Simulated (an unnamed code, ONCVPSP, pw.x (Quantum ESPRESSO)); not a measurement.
# nitrogen (N): does the ONCV potential hold in the solid?

ONCVPSP 4.0.1.1 (patched build) input, shortened (lines: element, Z, core and valence counts, functional; n l f; lmax; l rc ep ncon nbas qcut; lloc lpopt rc5 dvloc0; l nproj debl; icmod fcfact rcfact), LDA (Perdew-Wang 92), scalar-relativistic:

```
  N 7.00    1    2  -001012      upf
    1    0    2.00
    2    0    2.00
    2    1    3.00
    2
    0    1.10    0.00    3    8    6.90
    1    1.85    0.00    4    8    6.10
    2    1.65    0.41    4    7    5.50
    4    5    0.90    2.00
    0    2    1.60
    1    3    3.80
    2    2    0.30
    4    0.35    0.00
```

Atomic tests: cutoffs needed: 20 Ha and 61 Ha (the cutoffs (Ha) at which the residual kinetic energy of the hardest occupied pseudo-wave falls to 1 and 0.1 mHa per electron) The cutoffs count occupied waves only; projector 3 of the p channel, the hardest unoccupied one, needs 57 Ha at the loose tolerance.; ghost test: no bound ghost flagged; GHOST(+) flags only above 600 eV; configuration tests: 1 of 4 tests not solved or not reliable.

Crystal test: fcc N in pw.x 7.5, no spin, 18³ k-points, Fermi–Dirac smearing 0.01 Ry, cutoffs 140/560 Ry. The reference is all-electron LAPW (unnamed code) with the same functional, mesh and smearing; V0 and B0 come from Birch–Murnaghan fits to the pressures at five volumes. Errors are pseudo minus all-electron; Δ is the rms difference of the E(V) curves that follow from these fits, minima aligned, over ±6 % about the mean V0. Mesh and smearing are coarse, so the numbers serve the comparison and aren't converged zero-temperature values; the lattice is a test structure that the element need not adopt. Spin polarisation is left out.

| V (Å³/atom) | P all-electron (GPa) | P pseudo (GPa) |
| --- | --- | --- |
| 6.716 | 12.35 | 751.00 |
| 6.892 | 5.69 | 716.45 |
| 7.069 | -0.19 | 684.92 |
| 7.246 | -5.36 | 655.98 |
| 7.422 | -9.91 | 629.26 |

All-electron: a0 = 3.046 Å (V0 = 7.06 Å³/atom), B0 = 220.9 GPa.

Pseudopotential: converged, but broken (pressure over 100 GPa off). The pressure does not cross zero within the volumes sampled, so no fit is given. Atomic configuration tests: 1 of 4 tests not solved or not reliable. A pressure error of this size marks a broken potential; the numbers have no physical meaning.

At the middle volume, how do free energy and pressure move when the wave cutoff is lowered (ecutrho kept at four times it)?

```csv
cutoff (Ry),shift of F (meV/atom),shift of P (GPa)
63,+9.4,+0.07
84,+4.8,-0.00
112,+2.4,-0.03
```

The run at the middle volume (195 k-points, 6 iterations) took about 32 s on one core of a shared host (Neoverse-N1, 64 threads, 124 GiB, load 52).
